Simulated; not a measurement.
input.yaml

```yaml
crystal:
  lattice:
    - [-2.6245359689, 3.0181398208, 1.2841601765]
    - [3.0181398208, -2.6245359689, 1.2841601765]
    - [1.8367367457, 1.8367367457, -0.5632740009]
  atoms:
    - { symbol: Rh, position: [0.0101255877, 0.9898744123, 0.0] }
    - { symbol: Rh, position: [0.7398744123, 0.2601255877, 0.5] }
hamiltonian:
  xc: lda
  pseudopotentials:
    kind: paw
    paw:
      Rh: "pseudopotentials/Rh.paw"
basis:
  ecutwfc: 420
  fft_grid_basis: typed
kpoints:
  mp_grid: { grid: [21, 21, 19], shift: [0, 0, 0] }
magnetization:
  spin_polarized: false
scf:
  occupations: { method: fermi_dirac, width: 0.1 }
```

Terminal output

```
Warning: the record states the generating functional pbe (its physics header spells it `PBE`), which answers neither for hamiltonian.xc's functional nor for the lda family's — results may be inconsistent (PPs are generated against a specific XC)
Engine: dft, aarch64-unknown-linux-gnu
Pseudopotentials: kind: paw
Pseudopotential: Rh, paw, valence charge 17, recommended cutoff 420 eV (normal) 
Functional definition: SPW92
  exchange = slater_x
  correlation = pw_c
Crystal: 2 atoms, lattice volume = 27.869 Å³
Basis set: ecut = 420 eV, 541 PW (Γ)
Bands: 21, of which v1, the nominal top of the filled ones, is band 17 counted from 1 (16 counted from 0)
Symmetry: 4 space group operations
Space group: C2/c (ITA 15), of the structure as read, at distance tolerance 3.0e-5 Å
k-points: 2200 of 8379
Non-local potential: Rh, projectors of the file, l = 0: 3, l = 1: 2, l = 2: 2, l = 3: 1
PAW form: soft (Blöchl's): semilocal exchange-correlation on the pseudo side does not see the compensation charge
PAW frozen core: Rh, regenerated for the run's functional, and the local potential with it (the file was generated under x = pbe(κ = 0.804, μ = 0.2195149727645171), c = pbe(β = 0.06672455060314922))
PAW one-centre angular grid: Rh, 590 points (default); XC on 64 Gauss nodes
Initial density: superposition of atomic densities (neutral atoms: chi_scale 0, normalization atom), corrected by the library's trained network
Initial wavefunctions: pseudopotential atomic-orbital guess
Functional: x = slater, c = lda
SCF iter   1: F=—  HF=-12556.863909 eV  |F-HF|=—  |Δ(HF+E_count)|=         —  Δρ=1.67e-2  dr2=2.83e-2  ethr=1.77e-3  ⟨swp⟩=5.0  Hψ=186392  notcnv=0
SCF iter   2: F=—  HF=-12556.858563 eV  |F-HF|=—  |Δ(HF+E_count)|=   5.35e-3  Δρ=8.21e-3  dr2=6.70e-3  ethr=8.33e-5  ⟨swp⟩=1.6  Hψ=75691  notcnv=0
SCF iter   3: F=—  HF=-12556.856334 eV  |F-HF|=—  |Δ(HF+E_count)|=   2.23e-3  Δρ=5.79e-4  dr2=2.48e-5  ethr=1.97e-5  ⟨swp⟩=2.0  Hψ=64373  notcnv=0
SCF iter   4: F=—  HF=-12556.856352 eV  |F-HF|=—  |Δ(HF+E_count)|=   1.77e-5  Δρ=2.01e-4  dr2=1.94e-5  ethr=7.30e-8  ⟨swp⟩=2.1  Hψ=83474  notcnv=0
SCF iter   5: F=—  HF=-12556.856347 eV  |F-HF|=—  |Δ(HF+E_count)|=   5.31e-6  Δρ=5.34e-5  dr2=5.60e-7  ethr=5.72e-8  ⟨swp⟩=2.0  Hψ=66118  notcnv=0
SCF iter   6: F=-12556.856346 eV  HF=-12556.856346 eV  |F-HF|=4.64e-10  |Δ(HF+E_count)|=   4.64e-8  Δρ=1.15e-5  dr2=9.73e-9  ethr=2.94e-10  ⟨swp⟩=3.0  Hψ=112332  notcnv=0
SCF 1 converged in 6 iterations: F = -12556.856346 eV  dr2 = 9.73e-9
SCF converged after 6 iterations
Free energy (F): -12556.856346 eV
Harris-Foulkes:  -12556.856346 eV  (|F-HF|=4.64e-10)
Internal energy: -12556.773855 eV  (E = F + TS)
E sigma→0 (E₀):  -12556.815101 eV
Entropy (-TS):   -0.082491 eV (-41.246 meV/atom)
Fermi energy:    21.730884 eV
--- Per-component energies (eV) ---
  E_band       = -193.258877
  E_kinetic    = 1149.113765
  E_local      = -3264.735040  (includes V_loc(G=0)·N_el)
  E_nonlocal   = 721.669225
  E_hartree    = 1153.234530
  E_xc         = -441.732384
  E_vxc        = -556.979365  (∫ρ·V_xc dr)
  E_paw        = -6928.159411  (= ΣΔE_a)
  E_vpaw       = -548.796394  (= ΣTr[D̂ρ^β])
  E_aug_tail   = 0.001507  (compensation charges beyond the density's cutoff)
  E_ewald      = -4947.411011
  E_core_change = 1.244964  (= ΣΔE_core)
  E_smearing   = -0.082491  (= −TS)
  E_closure    = 0.000000  (closes the sum)
  Σ components = -12556.856346   (vs F -12556.856346, Δ=0.00e0)
```

Time and hardware: the run behind this (2 atoms in its input) needed 22 s (wall time) on 2 threads (processor not recorded). The program was a development build.
